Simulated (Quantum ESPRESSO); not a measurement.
Crystal: Si2W.

```
Si W
1.0
     0.00000    2.87420    2.87420
     2.87420    0.00000    2.87420
     2.87420    2.87420    0.00000
Si W
2 1
Direct
  0.25000 0.25000 0.25000
  0.75000 0.75000 0.75000
  0.00000 0.00000 0.00000
```

The cell was built by a generator and needn't be a form met in nature.

Base run:

- Program: Quantum ESPRESSO 7.5
- Functional: PBE
- Potentials or basis: SSSP 1.3 efficiency PBE
- Cutoff: 748 eV
- Density cutoff: 5987 eV
- k mesh: 8 × 8 × 8
- Occupations: fermi-dirac, width 0.05 eV
- Spin: no spin polarisation

Its results: band gap on the k mesh none (metal or under the smearing width); pressure 11.7 GPa.

Task: The run is repeated on the same cell with these changes: potentials or basis from SSSP 1.3 efficiency PBE to JTH 2.0 LDA; cutoff from 748 eV to 490 eV; density cutoff from 5987 eV to 2939 eV; occupations from fermi-dirac, width 0.05 eV to cold, width 0.05 eV. What comes out?

Result: Band gap on the k mesh none (metal or under the smearing width); pressure 11.1 GPa.

Caveats: the potentials were made for another functional, which shifts forces and pressure (some runs); the cutoff is low for these files, which shifts pressure and relaxed volume (some runs).

Of two timed runs behind this (PBE single point; inputs of 3 atoms), the shorter took 9.9 s of wall time and the longer 29 s, on one thread of Intel Xeon 6975P-C (Granite Rapids). Launch command of the longer: `OMP_NUM_THREADS=1 pw.x -in pw.in > pw.out`. The hosts were shared with other jobs.
